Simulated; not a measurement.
The elements of this relaxed trial crystal are hidden behind letters.

```
lattice vectors (Å)
   3.9220    0.0000    0.0000
  -1.9610    3.3965    0.0000
   0.0000    0.0000    9.2975
fractional positions
X 0.0000 0.0000 0.7979
X 0.0000 0.0000 0.2021
X 0.3333 0.6667 0.0185
X 0.6667 0.3333 0.9815
X 0.0000 0.0000 0.5000
Z 0.3333 0.6667 0.4169
Z 0.6667 0.3333 0.5831
Q 0.0000 0.0000 0.0000
```

Level of theory: DFT PBE, scalar-relativistic, plane waves, PAW. Plane waves to 420 eV, a 12×12×4 mesh through Γ for the 8-atom cell and 0.10 eV Gaussian smearing; no spin polarisation.

* Space group: P-3m1 (No. 164)
* Conventional cell: a = 3.922 Å, c = 9.297 Å
* Volume per atom: 15.48 Å³
* Density: 2.60 g/cm³
* Energy over the elements: −0.17 eV/atom
* Gap on the 12×12×4 mesh of the 8-atom cell: 0 eV (a metal)

Energies are uncorrected and count from the elements' standard states at the same level.

Question: X is an s-block element of period 2, Z is a p-block element of period 4 and Q is a p-block element of period 2. Which elements are they?

Answer: X = Li, Z = Ge, Q = N, so the formula is Li5Ge2N. Density times volume gives a mean mass of 2.60 × 15.48/1.6605 = 24.2 u per atom, and this set has 24.2 u. Among the elements that the hints allow, noble gases aside, only these give it. Li on a site of symmetry 3m has 1 N at 1.88 Å, 4 Li at 2.77–2.84 Å and 3 Ge at 3.02 Å; Ge is surrounded by 3 Li at 2.39 Å, 3 Ge at 2.74 Å and 3 Li at 3.02 Å; N has 2 Li at 1.88 Å and 6 Li at 2.27 Å; 2 more sites not described.

Symmetry constrained the relaxation, so the result can be a saddle point. Another cell of the same search, in Cm, lies 135 meV/atom lower, so this cell isn't the stable form at this level.

Time and hardware: 3 of the runs behind this (PBE cell relaxation; inputs of 8 atoms) took 9 s to 1.9 min of wall time each, on one thread of AMD EPYC 9R45 (Zen 5). Launch command: `dft run input.yaml --threads 1 --pin off --max-ram 2560MiB --backend cpu --events-out ev --progress --plain --runs-dir out`. The hosts were shared, and the program was a development build.
